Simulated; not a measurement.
CdI2-type IrO2

Method: PBEsol, scalar-relativistic; collinear spin; PAW, 420 eV, Γ-centred 12×12×8 mesh, 0.05 eV Gaussian smearing. The datasets are the program's generated set soft_2.

```yaml
crystal:
  lattice:
    - [3.11767, 0.00000, 0.00000]
    - [-1.55884, 2.69998, 0.00000]
    - [0.00000, 0.00000, 4.49006]
  atoms:
    - { symbol: Ir, position: [0.00000, 0.00000, 0.00000] }
    - { symbol: O, position: [0.33333, 0.66667, 0.19584] }
    - { symbol: O, position: [0.66667, 0.33333, 0.80416] }
```

The start was a prototype's sites filled with these elements. The Crystallography Open Database lists the compound in space group P42/mnm, so this is a trial structure.

Magnetic state: non-magnetic, site spin moments none.

The pressure at this geometry is 0.0 GPa.

Question: Which orbitals carry the states at the Fermi level, and how many states are there?

Answer: Within 0.1 eV of it: Ir 5d 61 %, O 2p 38 % (shares among the projected shells). The density of states at the Fermi level is about 2.9 states/eV per cell, averaged over 0.3 eV.

Density of states (tetrahedra, averaged over 0.5 eV; states/eV per cell of 3 atoms; energy in eV from the Fermi level; projections on Löwdin-orthogonalised atomic orbitals, summed over sites):

```
    E  total  O 2p  Ir 5d up  Ir 5d down  O 2s  Ir 6s
-6.60   2.22  1.44      0.29        0.29  0.11   0.07
-6.10   1.25  0.90      0.11        0.11  0.05   0.05
-5.60   0.71  0.56      0.04        0.04  0.01   0.03
-5.10   2.66  1.87      0.32        0.32  0.06   0.05
-4.60   4.47  3.16      0.54        0.54  0.10   0.06
-4.10   0.55  0.39      0.08        0.08  0.00   0.00
-3.60   0.77  0.67      0.04        0.04  0.00   0.00
-3.10   2.30  2.11      0.07        0.07  0.01   0.01
-2.60   1.30  1.19      0.05        0.05  0.00   0.01
-2.10   0.10  0.01      0.05        0.05  0.00   0.00
-1.60   1.48  0.14      0.66        0.66  0.01   0.01
-1.10   3.52  0.50      1.46        1.46  0.02   0.05
-0.60   3.26  0.90      1.12        1.12  0.04   0.06
-0.10   2.57  0.93      0.78        0.78  0.02   0.03
 0.40   1.08  0.39      0.31        0.31  0.02   0.06
 0.90   0.00  0.00      0.00        0.00  0.00   0.00
 1.40   0.00  0.00      0.00        0.00  0.00   0.00
 1.90   0.00  0.00      0.00        0.00  0.00   0.00
 2.40   0.48  0.13      0.14        0.14  0.05   0.00
 2.90   2.91  0.90      0.84        0.84  0.26   0.00
 3.40   1.64  0.64      0.44        0.44  0.06   0.01
 3.90   2.39  1.07      0.62        0.62  0.02   0.01
```

The calculation's cell holds 29 valence electrons, an odd number. Without magnetic order each band takes two, so one stays part-filled and the crystal must be a metal. (Only strong correlation, outside this picture, could make a Mott insulator of it.)

Scalar-relativistic only: spin–orbit splittings of the heavy atoms' levels are missing. The starting moments died out; a magnetic state reached from other starts isn't excluded. The structure is built of weakly bound layers, and this functional has no dispersion term, so their spacing and all that hangs on it (volume, the soft elastic constants, low modes, dielectric constants) are poorly given.

Cost: the run behind this (3 atoms in its input, 2 SCF iterations) took 12 s of wall time on 4 threads (processor not recorded). The program was a development build.
